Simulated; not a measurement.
All numbers below come from DFT PBE, scalar-relativistic, plane waves, PAW. All cells share a 420 eV cutoff and Γ-centred k meshes spaced at most about 0.3 Å⁻¹ (about 0.25 or finer for metals, 2π included). No spin polarisation.

Temperature and zero-point effects are left out.

Two forms of Si2Ru2N were relaxed alike.

A.

```
Si Ru N
1.0
     4.14647    0.00000    0.00000
    -2.07323    3.59094    0.00000
     0.00000    0.00000    4.98579
Si Ru N
2 2 1
Cartesian
  0.0000 2.3940 0.0000
  2.0732 1.1970 0.0000
  0.0000 2.3940 2.4929
  2.0732 1.1970 2.4929
  0.0000 0.0000 0.0000
```

B.

```
Si Ru N
1.0
    -2.12455    2.12455    4.13732
     2.12455   -2.12455    4.13732
     2.12455    2.12455   -4.13732
Si Ru N
2 2 1
Direct
  0.63460 0.63460 0.00000
  0.36540 0.36540 0.00000
  0.75000 0.25000 0.50000
  0.25000 0.75000 0.50000
  0.00000 0.00000 0.00000
```

Task: Which is lower in energy, and by how much?

Result: B is lower, by 0.31 eV/atom. A has space group P6/mmm (No. 191), 14.8 Å³/atom and no gap on its mesh; B has space group I4/mmm (No. 139), 14.9 Å³/atom and no gap. The shortest distance is 2.39 Å (Si–N, Ru–Ru and Si–Si) in A and 2.23 Å (Si–Si) in B. A holds Si–Si nets (shortest 2.39 Å); B holds Si–Si pairs (shortest 2.23 Å). Even the lower one lies +0.96 eV/atom against the reference forms of the elements (uncorrected), so neither is stable at this level. In A, Si is surrounded by 3 N at 2.39 Å, 3 Si at 2.39 Å and 2 Ru at 2.49 Å; Ru is surrounded by 3 Ru at 2.39 Å and 2 Si at 2.49 Å; N is surrounded by 6 Si at 2.39 Å. In B, Si is surrounded by 1 Si at 2.23 Å, 4 Ru at 2.33 Å and 5 N at 3.02–3.20 Å; Ru is surrounded by 4 Si at 2.33 Å, 4 N at 2.97 Å and 4 Ru at 3.00 Å; N has 8 Ru at 2.97 Å and 10 Si at 3.02–3.20 Å. Both come from invented guesses. The lowest form computed isn't among them: it has space group P-3m1 (No. 164), 11.4 Å³/atom and lies 1.13 eV/atom below the best shown.

Cells relaxed within their symmetry can be saddle points. Some candidate types were left out of the draw beforehand, so a known form may be missing.
